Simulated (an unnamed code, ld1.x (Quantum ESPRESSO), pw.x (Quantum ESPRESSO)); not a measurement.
## Equation-of-state test of one TM potential (tantalum (Ta))

- Element: tantalum
- Generator: ld1.x (Quantum ESPRESSO) 7.5
- Type: norm-conserving Troullier–Martins (Kleinman–Bylander form)
- Functional: PBE
- Relativity: scalar-relativistic
- Frozen core: [Xe] 4f14
- Valence charge: 5
- Reference configuration: 5d3 6s2 6p0
- Partial waves: 6s (bound): rc 2.95 bohr; 6p (bound, empty): rc 3.70 bohr; 5d (bound): rc 2.55 bohr; 5f channel at -0.15 Ry: rc 3.30 bohr
- Local potential: all-electron potential smoothed inside 2.35 bohr (lloc = -1)
- Core correction: a·sin(br)/r model core inside 2.20 bohr

Atomic tests: cutoffs needed: 25 Ry and 30 Ry (the cutoffs (Ry, on a coarse ladder) from which the occupation-weighted sum of valence levels, in a spherical-Bessel basis at the reference potential, stays within 10 and 1 mRy of its value at 400 Ry); ghost test: ghost state, extra bound levels that the all-electron valence spectrum of the same l lacks: s at -12.2 eV; a true bound ghost makes a file unfit for plane-wave use (spherical-Bessel basis up to 400 Ry, 20 bohr box); configuration tests: 1 of 7 tests not solved or not reliable.

Crystal test: fcc Ta in pw.x 7.5, no spin, 13³ k-points, Fermi–Dirac smearing 0.01 Ry, cutoffs 50/200 Ry. The reference is all-electron LAPW (unnamed code) with the same functional, mesh and smearing; V0 and B0 come from Birch–Murnaghan fits to the pressures at five volumes. Errors are pseudo minus all-electron; Δ is the rms difference of the E(V) curves that follow from these fits, minima aligned, over ±6 % about the mean V0. Mesh and smearing are coarse, so the numbers serve the comparison and aren't converged zero-temperature values; the lattice is a test structure that the element need not adopt.

All-electron: a0 = 4.224 Å (V0 = 18.84 Å³/atom), B0 = 188.4 GPa.

Task: How far does the potential miss the all-electron equation of state?

Result: mean pressure error (GPa): +20.05. The pressure does not cross zero within the volumes sampled, so no fit is given. The largest radius (3.70 bohr) exceeds half the bond length (2.83 bohr), so the spheres overlap, which is one possible source of error among others. This is a poor potential for the solid. Note: ghost state, extra bound levels that the all-electron valence spectrum of the same l lacks: s at -12.2 eV. A true bound ghost makes a file unfit for plane-wave use. Atomic configuration tests: 1 of 7 tests not solved or not reliable. The logarithmic derivative shows an extra or strongly shifted pseudo pole above the reference energy (p near 1.24 Ry).

```json
{"V (Å³/atom)": "17.984", "P all-electron (GPa)": "9.60", "P pseudo (GPa)": "29.13"}
{"V (Å³/atom)": "18.458", "P all-electron (GPa)": "4.06", "P pseudo (GPa)": "23.97"}
{"V (Å³/atom)": "18.931", "P all-electron (GPa)": "-0.85", "P pseudo (GPa)": "19.30"}
{"V (Å³/atom)": "19.404", "P all-electron (GPa)": "-5.22", "P pseudo (GPa)": "15.08"}
{"V (Å³/atom)": "19.878", "P all-electron (GPa)": "-9.10", "P pseudo (GPa)": "11.25"}
```

Task: At the middle volume, how do free energy and pressure move when the wave cutoff is lowered (ecutrho kept at four times it)?

Result:

```
cutoff (Ry)  shift of F (meV/atom)  shift of P (GPa)
         22                  +67.3             -3.18
         30                   +2.1             -0.06
         40                   +0.7             -0.02
```

The run at the middle volume (84 k-points, 25 iterations) took about 14 s on one core of a shared host (Neoverse-V1, 32 threads, 247 GiB, load 17).
